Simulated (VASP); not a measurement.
Input of a VASP 6.6.1 run:

File INCAR:

```
PREC = Accurate
ENCUT = 520
EDIFF = 1E-6
ISMEAR = 1
SIGMA = 0.1
LREAL = False
LASPH = True
NELM = 120
ALGO = Normal
ISIF = 3
LWAVE = False
LCHARG = False
GGA = PE
IBRION = 2
NSW = 90
EDIFFG = -0.01
LATTICE_CONSTRAINTS = .FALSE. .FALSE. .TRUE.
KPAR = 2
```

KPOINTS

```
Automatic mesh
0
Gamma
  15 15 7
```

The input POSCAR:

```
Y
1.0
    3.6447193500      0.0000000000      0.0000000000
   -1.8223596800      3.1564196000      0.0000000000
    0.0000000000      0.0000000000     11.3796237600
Y
4
Direct
    0.0000000000      0.0000000000      0.0000000000
    0.3333330000      0.6666670000      0.2500000000
    0.6666670000      0.3333330000      0.5000000000
    0.3333330000      0.6666670000      0.7500000000
```

Potentials or basis: VASP PAW PBE potentials, release 64 (Y_sv).

Command:

```sh
$ cat potpaw_PBE.64/Y_sv/POTCAR > POTCAR
$ mpirun -np 2 vasp_std > vasp.out
```

Problem. What does it give for the relaxed volume?

Solution. 33.03 Å³/atom.

Problem. Estimate the band gap on the k mesh.

Solution. None (metal or under the smearing width).

Problem. Predict the space group after relaxing (to 0.05 Å).

Solution. P6_3/mmc (No. 194).

Problem. Predict the relaxed cell.

Solution. a = 3.645 Å, b = 3.645 Å, c = 11.484 Å, α = 90.00°, β = 90.00°, γ = 120.00°.

Stress tensor (GPa, compression positive):
```
-1.18  0.00  0.00
 0.00 -1.18  0.00
 0.00  0.00  0.01
```

Timing: the PBE cell relaxation behind this (4 atoms in its input) took 4.1 min of wall time on 2 MPI ranks of Intel Xeon 6975P-C (Granite Rapids). The host was shared, so the time is rough.
